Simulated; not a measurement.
# SnO2 under strain — ¹⁷O NMR of the central transition

Cell: a refined structure from the COD, relaxed with PBE at fixed cell and then changed (z stretched by 2 %, ions relaxed).

```
Sn O
1.0
     4.73800    0.00000    0.00000
     0.00000    4.73800    0.00000
     0.00000    0.00000    3.25023
Sn O
2 4
Direct
  0.00000 0.00000 0.00000
  0.50000 0.50000 0.50000
  0.30630 0.30630 0.00000
  0.19370 0.80630 0.50000
  0.69370 0.69370 0.00000
  0.80630 0.19370 0.50000
```

Atoms are numbered from 1 in the order listed; like atoms form one site, named after its first atom.

Level of theory: DFT, PBE, plane waves and PAW, scalar-relativistic, 420 eV cutoff, Γ-centred 7×7×9 k-points, Fermi–Dirac smearing 0.02 eV.

¹⁷O has I = 5/2 and Q = -25.58 mb (Pyykkö 2018); at 16.4 T its Larmor frequency is ν₀ = 94.7 MHz. Only the quadrupole interaction is simulated: positions count from each site's isotropic chemical shift, and J coupling is left out, as are shift anisotropy and dipolar coupling, which fast spinning averages.

Simulated pattern of one O site (fast magic-angle spinning, Gaussian broadening 0.1 kHz):

offset (kHz), height and a bar:
```
   -7.360          0 
   -7.059          4 #
   -6.759          7 ##
   -6.458          6 ##
   -6.157          7 ##
   -5.857          7 ##
   -5.556          7 ##
   -5.255          8 ##
   -4.954          8 ##
   -4.654         32 #########
   -4.353         81 ########################
   -4.052         70 #####################
   -3.752         53 ################
   -3.451         48 ##############
   -3.150         46 ##############
   -2.849         45 ##############
   -2.549         46 ##############
   -2.248         49 ###############
   -1.947         54 ################
   -1.647         64 ###################
   -1.346        100 ##############################
   -1.045         83 #########################
   -0.744         23 #######
   -0.444          0
```

Problem. Which |C_Q| and η does the pattern imply?

Solution. The pattern spans 6.30 kHz before broadening and its centre of gravity is at -2.84 kHz, which fixes P_Q; the places of the horns and steps fix η. That gives P_Q = 6.70 MHz, |C_Q| = 6.69 MHz and η = 0.12. The sign of C_Q can't be read from the pattern.

At O V_zz stands upright on the plane through its three neighbours (within 1°).

Without spin–orbit coupling (the program notes it for Sn) the gradients can shift by some per cent, and by up to a factor of two, as the program warns. At this changed cell the PBE pressure is 6 GPa.

Timing: the run behind this (6 atoms in its input) took 13 s (wall time) on one thread of Intel Xeon 6975P-C (Granite Rapids), with a peak memory of 0.47 GiB. Command: `dft run input.yaml --threads 1 --pin off --max-ram 3072MiB --backend cpu --events-out ev --progress --plain --runs-dir out`. The host was shared, and the program was a development build.
